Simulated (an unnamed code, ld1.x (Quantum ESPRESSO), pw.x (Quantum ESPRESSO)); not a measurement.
**boron: does the TM potential hold in the solid?**

B, norm-conserving Troullier–Martins (Kleinman–Bylander form), made with ld1.x (Quantum ESPRESSO) 7.5 (PBE, scalar-relativistic). Core [He], reference 2s2 2p1. Waves: 2p (bound): rc 2.10 bohr; 3d channel at 0.3 Ry: rc 2.30 bohr; 2s (bound): rc 1.25 bohr. Local part: the s channel. Core correction: a·sin(br)/r model core inside 1.20 bohr.

Atomic tests: cutoffs needed: 21 Ry and 55 Ry (the cutoffs (Ry, on a coarse ladder) from which the occupation-weighted sum of valence levels, in a spherical-Bessel basis at the reference potential, stays within 10 and 1 mRy of its value at 400 Ry); ghost test: no extra level below or beside the all-electron valence levels (p, d, s, f tested) (spherical-Bessel basis up to 400 Ry, 20 bohr box); largest excitation error: +109 meV (all-electron minus pseudo) for 2s1 2p0, out of 7 test configurations.

Crystal test: diamond B in pw.x 7.5, no spin, 11³ k-points, Fermi–Dirac smearing 0.01 Ry, cutoffs 70/280 Ry. The lattice is a test structure that the element need not adopt, and mesh and smearing are coarse.

pw.x input:

```
&control
  calculation='scf', prefix='x', pseudo_dir='./', outdir='./tmp', tstress=.true., disk_io='none'
/
&system
  ibrav=0, nat=2, ntyp=1, ecutwfc=70, ecutrho=280, nbnd=10,
  occupations='smearing', smearing='fd', degauss=0.01
/
&electrons
  conv_thr=1e-09, mixing_beta=0.4, electron_maxstep=70
/
ATOMIC_SPECIES
B 1.0 B.UPF
CELL_PARAMETERS angstrom
  0.00000000 2.02591281 2.02591281
  2.02591281 0.00000000 2.02591281
  2.02591281 2.02591281 0.00000000
ATOMIC_POSITIONS crystal
B 0.0000 0.0000 0.0000
B 0.2500 0.2500 0.2500
K_POINTS automatic
11 11 11 0 0 0
```

```bash
pw.x < B.scf.in > B.scf.out
```

Question: How does the run end?

Answer: It converges; the pressure is -2.51 GPa against 0.11 GPa from all-electron LAPW. The largest radius (2.30 bohr) exceeds half the bond length (1.66 bohr), so the spheres overlap, which is one possible source of error among others. This is a poor potential for the solid. The log shows:

```
     number of electrons       =         6.00
     number of Kohn-Sham states=           10
     kinetic-energy cutoff     =      70.0000  Ry
     charge density cutoff     =     280.0000  Ry
     scf convergence threshold =      1.0E-09
     Exchange-correlation= PBE
     number of k points=    56  Fermi-Dirac smearing, width (Ry)=  0.0100
     iteration #  1     ecut=    70.00 Ry     beta= 0.40
     total energy              =     -11.25699655 Ry
     estimated scf accuracy    <       0.03617721 Ry
     iteration #  2     ecut=    70.00 Ry     beta= 0.40
     total energy              =     -11.25465780 Ry
     estimated scf accuracy    <       0.00982761 Ry
     iteration #  3     ecut=    70.00 Ry     beta= 0.40
     total energy              =     -11.25529675 Ry
     estimated scf accuracy    <       0.00003900 Ry
     iteration #  4     ecut=    70.00 Ry     beta= 0.40
     total energy              =     -11.25530284 Ry
     estimated scf accuracy    <       0.00000039 Ry
     iteration #  5     ecut=    70.00 Ry     beta= 0.40
     total energy              =     -11.25530291 Ry
     estimated scf accuracy    <       0.00000002 Ry
     iteration #  6     ecut=    70.00 Ry     beta= 0.40
     total energy              =     -11.25530291 Ry
     estimated scf accuracy    <          6.0E-09 Ry
     iteration #  7     ecut=    70.00 Ry     beta= 0.40
     the Fermi energy is     6.4376 ev
!    total energy              =     -11.25530291 Ry
     estimated scf accuracy    <          7.8E-11 Ry
     smearing contrib. (-TS)   =      -0.00446082 Ry
     The total energy is F=E-TS. E is the sum of the following terms:
     one-electron contribution =       5.08820764 Ry
     hartree contribution      =       0.60169302 Ry
     xc contribution           =      -4.27724769 Ry
     ewald contribution        =     -12.66349507 Ry
     convergence has been achieved in   7 iterations
          total   stress  (Ry/bohr**3)                   (kbar)     P=      -25.09
     Message from routine punch:
     Nothing written, as per user request (disk_io='none')
```

One of the runs behind this took 0.73 s on one thread of Arm Neoverse V2. The machine was shared, so the time is rough.
